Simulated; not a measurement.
The calculation used DFT PBE, scalar-relativistic, plane waves, PAW. Several structures of LaF5 were relaxed, and the powder pattern of one of them was computed from 10° to 70° in 2θ (λ = 1.5406 Å; lines under 1 % are left out).

Cu Kα1 powder pattern (kinematic, no thermal factors).
2θ (°) (relative intensity): 17.43 (44), 24.16 (40), 29.95 (100), 35.27 (33), 42.51 (25), 43.21 (19), 46.27 (60), 49.49 (20), 52.87 (5), 54.06 (2), 56.39 (21), 60.04 (14), 62.23 (19), 67.25 (6)

Question: Which structure gives it?
1.

```
La F
1.0
     4.24965    0.00000    0.00000
    -2.12483    3.68031    0.00000
     0.00000    0.00000    5.08526
La F
1 5
Direct
  0.00000 0.00000 0.00000
  0.33333 0.66667 0.00000
  0.66667 0.33333 0.00000
  0.50000 0.00000 0.50000
  0.50000 0.50000 0.50000
  0.00000 0.50000 0.50000
```

2.

```
La F
1.0
     2.24298   -6.94445    0.00000
     2.24298    6.94445    0.00000
     0.00000    0.00000    6.47873
La F
1 5
Cartesian
  2.2430 0.0000 0.0000
  1.1215 3.4722 3.2394
  1.1215 -3.4722 3.2394
  2.2430 0.0000 4.3735
  2.2430 0.0000 2.1052
  0.0000 0.0000 0.0000
```

3.

```
La F
1.0
     3.29502    0.00000    0.00000
     0.00000    3.29502    0.00000
     0.00000    0.00000   10.43227
La F
1 5
Direct
  0.00000 0.00000 0.50000
  0.50000 0.50000 0.60777
  0.50000 0.50000 0.39223
  0.50000 0.50000 0.84005
  0.50000 0.50000 0.15995
  0.50000 0.50000 0.00000
```

Answer: 1. Its strongest line, at 2θ = 29.95°, has d = λ/(2 sin θ) = 2.981 Å and is the (1 0 1) reflection of the conventional P6/mmm cell with a = 4.250 Å, c = 5.085 Å. The others have their strongest lines at 18.7° (2); 28.4° (3).

The cells needn't be stable.
